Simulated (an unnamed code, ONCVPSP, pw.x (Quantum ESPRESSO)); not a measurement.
chlorine (Cl): does the ONCV potential hold in the solid?

Cl, optimised norm-conserving Vanderbilt (ONCV), made with ONCVPSP 4.0.1.1 (patched build) (PBE, scalar-relativistic). Core [Ne], reference 3s2 3p5. Waves: 3s: rc 1.35 bohr, ncon 4, nbas 8, qcut 6.2 1/bohr, 2 projectors, debl 2.1 Ha; 3p: rc 2.34 bohr, ncon 4, nbas 8, qcut 4.9 1/bohr, 3 projectors, debl 2.7 Ha; d scattering state at 0.12 Ha: rc 1.60 bohr, ncon 4, nbas 7, qcut 6.4 1/bohr, 2 projectors, debl 2.8 Ha. Local part: polynomial inside 0.95 bohr (lpopt 2, dvloc0 2 Ha). Core correction: Teter function, fcfact 3.75, rcfact 1.4.

Atomic tests: cutoffs needed: 16 Ha and 21 Ha (the cutoffs (Ha) at which the residual kinetic energy of the hardest occupied pseudo-wave falls to 1 and 0.1 mHa per electron) The cutoffs count occupied waves only; projector 2 of the d channel, the hardest unoccupied one, needs 45 Ha at the loose tolerance.; ghost test: no bound ghost flagged; no localised positive-energy state flagged; largest excitation error: +3.4 meV (all-electron minus pseudo) for 3s1 3p6, out of 4 test configurations.

Crystal test: bcc Cl in pw.x 7.5, no spin, 13³ k-points, Fermi–Dirac smearing 0.01 Ry, cutoffs 50/200 Ry. The lattice is a test structure that the element need not adopt, and mesh and smearing are coarse.

pw.x input:

```
&control
  calculation='scf', prefix='x', pseudo_dir='./', outdir='./tmp', tstress=.true., disk_io='none'
/
&system
  ibrav=0, nat=1, ntyp=1, ecutwfc=50, ecutrho=200, nbnd=11,
  occupations='smearing', smearing='fd', degauss=0.01
/
&electrons
  conv_thr=1e-09, mixing_beta=0.4, electron_maxstep=70
/
ATOMIC_SPECIES
Cl 1.0 Cl.UPF
CELL_PARAMETERS angstrom
  -1.76319281 1.76319281 1.76319281
  1.76319281 -1.76319281 1.76319281
  1.76319281 1.76319281 -1.76319281
ATOMIC_POSITIONS crystal
Cl 0.0000 0.0000 0.0000
K_POINTS automatic
13 13 13 0 0 0
```

```bash
pw.x < Cl.scf.in > Cl.scf.out
```

Problem. How does the run end?

Solution. It converges; the pressure is -0.22 GPa against -0.18 GPa from all-electron LAPW.  The log shows:

```
Message from routine setup:
     using ibrav=0 with symmetry is DISCOURAGED, use correct ibrav instead
     lattice parameter (alat)  =       5.7711  a.u.
     unit-cell volume          =     147.9640 (a.u.)^3
     number of electrons       =         7.00
     number of Kohn-Sham states=           11
     kinetic-energy cutoff     =      50.0000  Ry
     charge density cutoff     =     200.0000  Ry
     scf convergence threshold =      1.0E-09
     Exchange-correlation= PBE
     number of k points=    84  Fermi-Dirac smearing, width (Ry)=  0.0100
     iteration #  1     ecut=    50.00 Ry     beta= 0.40
     total energy              =     -31.56223947 Ry
     estimated scf accuracy    <       0.00018790 Ry
     iteration #  2     ecut=    50.00 Ry     beta= 0.40
     total energy              =     -31.56227581 Ry
     estimated scf accuracy    <       0.00004249 Ry
     iteration #  3     ecut=    50.00 Ry     beta= 0.40
     total energy              =     -31.56228587 Ry
     estimated scf accuracy    <       0.00000338 Ry
     iteration #  4     ecut=    50.00 Ry     beta= 0.40
     total energy              =     -31.56228642 Ry
     estimated scf accuracy    <       0.00000001 Ry
     iteration #  5     ecut=    50.00 Ry     beta= 0.40
     the Fermi energy is     2.8374 ev
!    total energy              =     -31.56228643 Ry
     estimated scf accuracy    <          3.9E-10 Ry
     smearing contrib. (-TS)   =      -0.00837291 Ry
     The total energy is F=E-TS. E is the sum of the following terms:
     one-electron contribution =      -0.81860869 Ry
     hartree contribution      =       3.62893238 Ry
     xc contribution           =      -7.60477830 Ry
     ewald contribution        =     -26.75945891 Ry
     convergence has been achieved in   5 iterations
          total   stress  (Ry/bohr**3)                   (kbar)     P=       -2.21
     Message from routine punch:
     Nothing written, as per user request (disk_io='none')
```

Cost: one of the runs behind this, made with ONCVPSP, took 4.9 s on one thread of Arm Neoverse N1. The command was `oncvpsp.x < Cl.dat > Cl.out`. The machine was shared with other jobs.
